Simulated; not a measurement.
Equation of state of gallium, omega (AlB2-type)

These are results of an electronic-structure code, DFT, LDA (PW92), plane waves (420 eV) with PAW, scalar-relativistic, not measurements. (PAW data from PBE, frozen cores regenerated.)

The cell is scaled uniformly from the relaxed one, with fractional coordinates and shape fixed. Energies are extrapolated to zero smearing, pressures are those at the given smearing. Magnetic state: spin not included.

| V (Å³/atom) | E − E₀ (meV/atom) | P (GPa) |
| --- | --- | --- |
| 15.360 | 63.5 | 11.13 |
| 16.058 | 25.9 | 6.52 |
| 16.756 | 6.0 | 2.92 |
| 17.454 | 0.0 | 0.08 |
| 18.152 | 4.9 | -2.15 |
| 18.851 | 18.3 | -3.91 |
| 19.549 | 38.6 | -5.30 |

**Question.** Fit a third-order Birch-Murnaghan equation.

**Answer.** V₀ = 17.46 Å³/atom, B₀ = 62 GPa, B₀′ = 5.0.

Timing: 7 timed runs behind this (inputs of 3 atoms) needed 2.5 to 4.4 s of wall time each (median 3.1 s), on 2 threads of Arm Neoverse V1. The hosts were shared, so the times are rough. The program was a development build.
